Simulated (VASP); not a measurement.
Here is a VASP 6.6.1 calculation.

The input INCAR:

```
PREC     = Accurate       # precision mode
ENCUT    = 520            # plane-wave cutoff, eV
EDIFF    = 1E-6           # SCF threshold, eV
ISMEAR   = -1             # smearing method
SIGMA    = 0.05           # smearing width, eV
LREAL    = F              # projectors in reciprocal space
LASPH    = T              # aspherical terms in the spheres
NELM     = 100            # most SCF steps
ALGO     = Fast           # electronic algorithm
ISIF     = 2              # what is computed and relaxed
LWAVE    = F              # write WAVECAR
LCHARG   = F              # write CHGCAR
GGA      = PE             # functional
NBANDS   = 50             # bands
```

KPOINTS

```
regular mesh
0
Gamma
  3 3 3
```

File POSCAR:

```
C5Cl8
1.0
   -4.0286280000      4.0046010000      3.9771060000
    3.9208360000     -4.0115280000      3.8762410000
    4.0764280000      4.0593270000     -3.9840330000
C Cl
5 8
Direct
    0.2267006209      0.5852927731      0.3221846415
    0.3638397043      0.2575208061      0.5761588265
    0.7850120755      0.8491498180      0.1276137962
    0.0782047576      0.7284733753      0.8713379069
    0.7111531837      0.4610902557      0.3021246430
    0.1603789258      0.1684327668      0.1780376780
    0.8626590965      0.5119557564      0.0142482660
    0.5201148061      0.0406299732      0.3679671539
    1.0075944677      0.8191519315      0.5129995924
    0.3658799577      0.5235831473      0.0143487360
    0.6397340541      0.6428340560      0.6534958091
   -0.0300861164      0.3013510274      0.4907488301
    0.5092512197      1.0200162286      0.8675314204
```

Potentials or basis: VASP PAW PBE potentials, release 64 (C, Cl).

The run is started by

```sh
$ cat potpaw_PBE.64/C/POTCAR potpaw_PBE.64/Cl/POTCAR > POTCAR
$ mpirun -np 1 vasp_std > vasp.out
```

Predict the pressure.

-6.0 GPa.

Estimate the band gap on the k mesh.

none (metal or under the smearing width).

Estimate the largest force.

2.361 eV/Å.

Stress tensor (GPa, compression positive):
```
-5.64  0.25 -1.32
 0.25 -5.47  0.70
-1.32  0.70 -6.77
```

Caveat: the k mesh is coarse (spacing up to 0.38 Å⁻¹), so the values aren't converged.

The PBE single point behind this (13 atoms in its input) needed 3.6 min of wall time on one MPI rank of Intel Xeon Platinum 8488C (Sapphire Rapids). The host was shared, so the time is rough.
